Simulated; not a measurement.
# LaSb (rocksalt): how the settings move a single-point run

Aim: see which settings change the result for LaSb (rocksalt), by how much, and at what cost.

Computed with an electronic-structure code (reference: DFT PBE, scalar-relativistic, plane waves, PAW, unless a step's input says otherwise).

2 further runs of the same task are left out: 2 that didn't finish.

### 1 The structure to begin with

It takes space group Fm-3m (No. 225, cubic). Conventional cell: a = 6.490 Å, b = 6.490 Å, c = 6.490 Å, α = 90.00°, β = 90.00°, γ = 90.00°. La (site symmetry m-3m) has 6 Sb at 3.24 Å as nearest neighbours. Sb (site symmetry m-3m) is surrounded by 6 La at 3.24 Å.

As a file:

```xyz
2
Lattice="0.0000 3.2450 3.2450 3.2450 0.0000 3.2450 3.2450 3.2450 0.0000" Properties=species:S:1:pos:R:3 pbc="T T T"
La    3.2450    3.2450    3.2450
Sb    0.0000    0.0000    0.0000
```

### 2 The reference run

input.yaml

```yaml
crystal:
  lattice:
    - [0.0, 3.2449990147, 3.2449990147]
    - [3.2449990147, 0.0, 3.2449990147]
    - [3.2449990147, 3.2449990147, 0.0]
  atoms:
    - { symbol: La, position: [0.5, 0.5, 0.5] }
    - { symbol: Sb, position: [0.0, 0.0, 0.0] }
basis:
  ecutwfc: 420
  ecutrho_ratio: 4
kpoints:
  mp_grid: { grid: [6, 6, 6] }
hamiltonian:
  xc: pbe
scf:
  occupations: { method: gaussian, width: 0.05 }
output:
  forces: true
  stress: true
  eigenvalues: true
```

The run is started by

```console
$ dft run input.yaml --threads 4 --pin off --max-ram 6144MiB --backend cpu --events-out ev --progress --plain --runs-dir out
```

From the output:

```text
[...]
Basis set: ecut = 420 eV, 1363 PW (Γ), exchange–correlation on 64×64×64 points (8 copies of the dense FFT grid, shifted against one another)
[...]
k-points: 16 of 216
[...]
SCF iter   1: F=—  HF=-12737.123163 eV  |F-HF|=—  |Δ(HF+E_count)|=         —  Δρ=1.44e-3  dr2=3.25e-3  ethr=1.77e-3  ⟨swp⟩=5.4  Hψ=1230  notcnv=0
preconditioner: auto → none  [insulator: Δε(μ)=0.219 eV  Ē_g=10.639 eV  σ=0.050 eV  W_gap=1.00  n_scr=14 (ndim 8)  ℏωp=16.8 eV  f_vac=0.000  D(μ)=0.01/eV (n_scr^D=0)  ε∞_Penn≈3.5]
SCF iter   2: F=—  HF=-12737.122014 eV  |F-HF|=—  |Δ(HF+E_count)|=   1.15e-3  Δρ=1.06e-3  dr2=1.52e-3  ethr=1.25e-5  ⟨swp⟩=2.8  Hψ=744  notcnv=0  defer=1
[...]
SCF iter   6: F=—  HF=-12737.121617 eV  |F-HF|=—  |Δ(HF+E_count)|=   2.48e-6  Δρ=2.17e-5  dr2=3.45e-7  ethr=2.85e-8  ⟨swp⟩=2.5  Hψ=445  notcnv=0  defer=1
SCF iter   7: F=-12737.121617 eV  HF=-12737.121617 eV  |F-HF|=7.93e-8  |Δ(HF+E_count)|=   1.07e-7  Δρ=9.24e-6  dr2=8.05e-8  ethr=3.85e-10  ⟨swp⟩=5.9  Hψ=1165  notcnv=0
[...]
SCF converged after 7 iterations
Free energy (F): -12737.121617 eV
[...]
E sigma→0 (E₀):  -12737.121603 eV
[...]
Fermi energy:    9.569775 eV
[...]
  P = ⅓ Tr σ = 1.5981 GPa (15.981 kbar)
[...]
```

Run time: 0.62 s. Hardware: 4 threads of Arm Neoverse V1, shared host; peak memory 0.36 GiB.

### 3 Changing settings: hubbard.sites [{species: La, l: f, u_eff: 5.0}], hubbard.double_counting fll, occupations.method tetrahedron, width left out

Changes to input.yaml since step 2:

```diff
@@ -15,4 +15,5 @@
   xc: pbe
+  hubbard: { sites: [{ species: La, l: f, u_eff: 5.0 }], double_counting: fll }
 scf:
-  occupations: { method: gaussian, width: 0.05 }
+  occupations: { method: tetrahedron }
 output:
@@ -20,2 +21 @@
   stress: true
-  eigenvalues: true
```

The run is started by

```console
$ dft run input.yaml --threads 4 --pin off --max-ram 6144MiB --backend cpu --events-out ev --progress --plain --runs-dir out
```

Output, shortened:

```text
Warning: output.forces, output.stress, relax.cell or npt_langevin: where a Kohn–Sham band that disperses or a degenerate level is filled in part under the method tetrahedron, the forces or the stress that this run publishes need not agree with its energy (scf.occupations.method in the [...]
Warning: RAYON_NUM_THREADS=4 ignored (pool sized by the plan → 4); use --threads N
La: projections on atomic orbitals take those of the free atom [Kr 4d10] 4f0 5s2 5p6 5d1 6s2, of charge +0.00 (hamiltonian.pseudopotentials.projection_atoms); the dataset's partial waves leave at most 1.9e-5 of an orbital's norm unspanned inside its sphere
Sb: projections on atomic orbitals take those of the free atom [Kr] 4d10 5s2 5p3, of charge +0.00 (hamiltonian.pseudopotentials.projection_atoms); the dataset's partial waves leave at most 3.6e-6 of an orbital's norm unspanned inside its sphere
[...]
Pseudopotentials: kind: paw
Pseudopotential: La, paw, valence charge 11, recommended cutoff 420 eV (normal), La.paw
Pseudopotential: Sb, paw, valence charge 15, recommended cutoff 420 eV (normal), Sb.paw
Functional definition: PBE
[...]
Crystal: 2 atoms, lattice volume = 68.340 Å³
Basis set: ecut = 420 eV, 1363 PW (Γ), exchange–correlation on 64×64×64 points (8 copies of the dense FFT grid, shifted against one another)
Bands: 17, of which v1, the nominal top of the filled ones, is band 13 counted from 1 (12 counted from 0)
Symmetry: 48 space group operations
Space group: Fm-3m (ITA 225), of the structure as read, at distance tolerance 4.1e-5 Å
k-points: 16 of 216
[...]
SCF iter   1: F=—  HF=-12737.125948 eV  |F-HF|=—  |Δ(HF+E_count)|=         —  Δρ=2.97e-2  dr2=8.43e-1  ethr=3.10e-3  ⟨swp⟩=5.5  Hψ=1294  notcnv=0
[...]
SCF iter   8: F=-12736.854552 eV  HF=-12736.854552 eV  |F-HF|=2.22e-9  |Δ(HF+E_count)|=   1.78e-6  Δρ=1.84e-6  dr2=1.52e-9  ethr=3.85e-10  ⟨swp⟩=5.1  Hψ=1067  notcnv=0
[...]
SCF converged after 8 iterations
Stability not checked: this state was not tested for a lower state beside it, because cold or Methfessel-Paxton smearing, or corrected tetrahedra, fill the levels in a way that the test cannot read (fill_not_monotonic; see scf.lower_state_search)
Free energy (F): -12736.854552 eV
[...]
E sigma→0 (E₀):  -12736.854552 eV
Entropy (-TS):   -0.000634 eV (-0.317 meV/atom)
Fermi energy:    9.843675 eV
[...]
--- Forces (eV/Å), atoms counted from 1 ---
  atom   1  La     0.00000000     0.00000000    -0.00000000
  atom   2  Sb    -0.00000000    -0.00000000     0.00000000
[...]
--- Stress (GPa, compression-positive) ---
        1.972446      -0.000000      -0.000000
       -0.000000       1.972446      -0.000000
       -0.000000       0.000000       1.972446
  P = ⅓ Tr σ = 1.9724 GPa (19.724 kbar)
--- Band table (eV; the first three rows and the last of 16) ---
  k-point 0: bands = ["-23.1249", "-17.9624", "-17.9624", "-17.9340", "-17.9340", "-17.9340", "-6.6861", "-6.6861", "-6.6861", "0.7274", "10.2710", "10.2710", "10.2710", "10.8840", "10.8840", "10.8840", "11.5596"]
[...]
Occupation matrices written to <dir>
```

Run time: 1 s. Hardware: 4 threads of Arm Neoverse V1, shared host; peak memory 0.38 GiB.

Changing the Hubbard U and smearing moves the energy by +133.5 meV/atom (σ→0 values), and the pressure goes from 1.6 to 2.0 GPa. The U term adds an energy of its own, so the shift says nothing about which run is better. Cost: 8 SCF cycles against 7.

### 4 Variant: ecutwfc 200 eV, eigensolver.kind davidson

Changes to input.yaml since step 2:

```diff
@@ -9,3 +9,3 @@
 basis:
-  ecutwfc: 420
+  ecutwfc: "200 eV"
   ecutrho_ratio: 4
@@ -17,2 +17,3 @@
   occupations: { method: gaussian, width: 0.05 }
+  eigensolver: { kind: davidson }
 output:
@@ -20,2 +21 @@
   stress: true
-  eigenvalues: true
```

The run is started by

```console
$ dft run input.yaml --threads 4 --pin off --max-ram 6144MiB --backend cpu --events-out ev --progress --plain --runs-dir out
```

Output, shortened:

```text
Warning: basis.ecutwfc = 200 eV is below the records' recommended 420 eV, and the density's cutoff is lower with it unless basis.ecutrho_ratio is high enough to keep the records' density cutoff: compare with a run at a higher cutoff
Warning: basis.ecutrho_ratio = 4 (ecutrho = 800 eV) is below the records' recommended 1680 eV
Warning: RAYON_NUM_THREADS=4 ignored (pool sized by the plan → 4); use --threads N
[...]
Pseudopotentials: kind: paw
Pseudopotential: La, paw, valence charge 11, recommended cutoff 420 eV (normal), La.paw
Pseudopotential: Sb, paw, valence charge 15, recommended cutoff 420 eV (normal), Sb.paw
Functional definition: PBE
[...]
Crystal: 2 atoms, lattice volume = 68.340 Å³
Basis set: ecut = 200 eV, 459 PW (Γ), exchange–correlation on 48×48×48 points (8 copies of the dense FFT grid, shifted against one another)
Bands: 17, of which v1, the nominal top of the filled ones, is band 13 counted from 1 (12 counted from 0)
Symmetry: 48 space group operations
Space group: Fm-3m (ITA 225), of the structure as read, at distance tolerance 4.1e-5 Å
k-points: 16 of 216
[...]
SCF iter   1: F=—  HF=-12726.305575 eV  |F-HF|=—  |Δ(HF+E_count)|=         —  Δρ=5.34e-2  dr2=9.04e-1  ethr=1.77e-3  ⟨swp⟩=5.8  Hψ=1163  notcnv=0
[...]
SCF iter   7: F=-12725.662666 eV  HF=-12725.662666 eV  |F-HF|=1.31e-8  |Δ(HF+E_count)|=   1.27e-7  Δρ=6.66e-6  dr2=2.16e-8  ethr=1.24e-9  ⟨swp⟩=4.9  Hψ=746  notcnv=0
[...]
SCF converged after 7 iterations
Free energy (F): -12725.662666 eV
[...]
E sigma→0 (E₀):  -12725.661982 eV
Entropy (-TS):   -0.001367 eV (-0.683 meV/atom)
Fermi energy:    9.649216 eV
[...]
--- Forces (eV/Å), atoms counted from 1 ---
  atom   1  La     0.00000000    -0.00000000    -0.00000000
  atom   2  Sb    -0.00000000     0.00000000    -0.00000000
[...]
--- Stress (GPa, compression-positive) ---
        3.767837      -0.000000       0.000000
        0.000000       3.767837      -0.000000
       -0.000000      -0.000000       3.767837
  P = ⅓ Tr σ = 3.7678 GPa (37.678 kbar)
```

Wall time 0.41 s (4 threads of Arm Neoverse V1, shared host); peak memory 0.29 GiB.

Changing the cutoff and solver moves the energy by +5.73 eV/atom, and the pressure goes from 1.6 to 3.8 GPa. The lower cutoff gives the higher energy: the smaller basis describes the state less well. The log warns that the cutoff is under what these potentials recommend, so the shift is basis error. These settings are too coarse to quote as the system's properties.

### 5 Changed: mp_grid.grid [4, 4, 4], lower_state_search standard

Changes to input.yaml since step 2:

```diff
@@ -12,3 +12,3 @@
 kpoints:
-  mp_grid: { grid: [6, 6, 6] }
+  mp_grid: { grid: [4, 4, 4] }
 hamiltonian:
@@ -17,2 +17,3 @@
   occupations: { method: gaussian, width: 0.05 }
+  lower_state_search: standard
 output:
@@ -20,2 +21,5 @@
   stress: true
-  eigenvalues: true
+  write_density: true
+  write_potential: true
+  elf: true
+  volumetric_format: npy
```

The run is started by

```console
$ dft run input.yaml --threads 4 --pin off --max-ram 6144MiB --backend cpu --events-out ev --progress --plain --runs-dir out
```

Output, shortened:

```text
Warning: RAYON_NUM_THREADS=4 ignored (pool sized by the plan → 4); use --threads N
[...]
Pseudopotentials: kind: paw
Pseudopotential: La, paw, valence charge 11, recommended cutoff 420 eV (normal), La.paw
Pseudopotential: Sb, paw, valence charge 15, recommended cutoff 420 eV (normal), Sb.paw
Functional definition: PBE
[...]
Crystal: 2 atoms, lattice volume = 68.340 Å³
Basis set: ecut = 420 eV, 1363 PW (Γ), exchange–correlation on 64×64×64 points (8 copies of the dense FFT grid, shifted against one another)
Bands: 17, of which v1, the nominal top of the filled ones, is band 13 counted from 1 (12 counted from 0)
Symmetry: 48 space group operations
Space group: Fm-3m (ITA 225), of the structure as read, at distance tolerance 4.1e-5 Å
k-points: 8 of 64
[...]
SCF iter   1: F=—  HF=-12737.092087 eV  |F-HF|=—  |Δ(HF+E_count)|=         —  Δρ=1.25e-3  dr2=2.21e-3  ethr=1.77e-3  ⟨swp⟩=5.6  Hψ=605  notcnv=0
[...]
SCF iter   8: F=-12737.090738 eV  HF=-12737.090738 eV  |F-HF|=9.24e-10  |Δ(HF+E_count)|=   4.79e-8  Δρ=1.23e-6  dr2=8.50e-10  ethr=3.85e-10  ⟨swp⟩=8.6  Hψ=893  notcnv=0
[...]
SCF converged after 8 iterations
Free energy (F): -12737.090738 eV
[...]
E sigma→0 (E₀):  -12737.090738 eV
Fermi energy:    9.628810 eV
[...]
--- Forces (eV/Å), atoms counted from 1 ---
  atom   1  La     0.00000000    -0.00000000     0.00000000
  atom   2  Sb    -0.00000000     0.00000000    -0.00000000
[...]
--- Stress (GPa, compression-positive) ---
        1.624224       0.000000      -0.000000
        0.000000       1.624224       0.000000
       -0.000000       0.000000       1.624224
  P = ⅓ Tr σ = 1.6242 GPa (16.242 kbar)
--- Band table (eV; the first three rows and the last of 8) ---
  k-point 0: bands = ["-22.8594", "-18.0003", "-18.0003", "-17.9722", "-17.9722", "-17.9722", "-6.4794", "-6.4794", "-6.4794", "0.7082", "9.8521", "9.8521", "9.8521", "10.9383", "10.9383", "10.9383", "11.5844"]
[...]
```

It took 0.57 s on 4 threads of Arm Neoverse V1, shared host; peak memory 0.34 GiB.

Changing the k-point mesh and search for lower states moves the energy by +15.4 meV/atom.

### 6 Side by side

| run | ending | energy change | pressure (GPa) | gap (eV) | force (eV/Å) | cycles | time |
| --- | --- | --- | --- | --- | --- | --- | --- |
| reference | converged | 0 | 1.6 | 0.00 | 0.00 | 7 | 0.62 s |
| 1: hubbard.sites [{species: La, l: f, u_eff: 5.0}], hubbard.double_counting fll, occupations.method tetrahedron, width left out | converged | +133.5 meV/atom (σ→0) (U changed: no physical gain or loss) | 2.0 | 0.00 | 0.00 | 8 | 1 s |
| 2: ecutwfc 200 eV, eigensolver.kind davidson | converged | +5.73 eV/atom | 3.8 | 0.00 | 0.00 | 7 | 0.41 s |
| 3: mp_grid.grid [4, 4, 4], lower_state_search standard | converged | +15.4 meV/atom | 1.6 | 0.00 | 0.00 | 8 | 0.57 s |

Times don't compare one to one where runs were asked for different outputs or read a saved state (see the inputs); cycles may leave out searches for a lower state.

Residual by cycle in the longest SCF loop of each run; runs are numbered as in the table. The quantity is the density residual dr2, in eV.

| cycle | reference | run 1 | run 2 | run 3 |
| --- | --- | --- | --- | --- |
| 1 | 0.00325 | 0.843 | 0.904 | 0.00221 |
| 2 | 0.00152 | 0.199 | 0.0929 | 0.00103 |
| 3 | 6.0e-5 | 0.0142 | 0.016 | 5.4e-5 |
| 4 | 1.0e-4 | 0.00216 | 8.1e-4 | 4.7e-5 |
| 5 | 7.4e-6 | 1.1e-4 | 8.7e-5 | 1.0e-5 |
| 6 | 3.4e-7 | 6.1e-6 | 3.2e-7 | 6.2e-7 |
| 7 | 8.0e-8 | 2.3e-7 | 2.2e-8 | 1.1e-7 |
| 8 | - | 1.5e-9 | - | 8.5e-10 |

**Reading.** Of the converged runs whose energies compare with the reference's, «ecutwfc 200 eV, eigensolver.kind davidson» moves the energy most (+5.73 eV/atom). Run 2 ran under the cutoff that the potentials recommend, as the log warns, so basis error is mixed into its values. A changed U is a change of model: its shifts are not errors of convergence.
